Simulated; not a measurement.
Two states of FeO

```xyz
4
Lattice="4.2934 2.1467 2.1467 2.1467 4.2934 2.1467 2.1467 2.1467 4.2934" Properties=species:S:1:pos:R:3 pbc="T T T"
Fe    0.0000    0.0000    0.0000
Fe    4.2934    4.2934    4.2934
O     2.1467    2.1467    2.1467
O     6.4402    6.4402    6.4402
```

Single point with PBEsol, with U_eff = 5.09 eV on Fe d (all-electron-ortho-atomic projectors). Cutoff 420 eV, PAW datasets, 7×7×7 Γ-centred k mesh, gaussian filling (width 0.0441 eV).

State A: Fe1 up, Fe2 up (collinear spin). State B: Fe1 up, Fe2 down (collinear spin).

Task: Which state is lower, and how do they differ?

Result: State B is lower by 22.4 meV an atom at zero smearing.

```
state  free energy (meV/atom)  largest moment in a small sphere (μB)  net moment (μB/cell)  gap on mesh (eV)  pressure (GPa)  largest force (eV/Å)
    A                    22.4                                   3.48                  8.00              1.04             8.3                  0.32
    B                     0.0                                   3.43                  0.00              2.11             6.7                  0.28
```

Origin: a known structure type with other elements, at an estimated volume, so it need not be a known compound. Caveats: gaps of Fe, Co and Ni magnets come out low on these datasets; the state breaks the symmetry of the cell; an odd or shifted mesh can miss the band edges, so this level's true gap may be smaller.

Of two timed runs behind this (inputs of 4 atoms), the shorter took 64 s of wall time and the longer 70 s, on one thread (processor not recorded). The program was a development build.
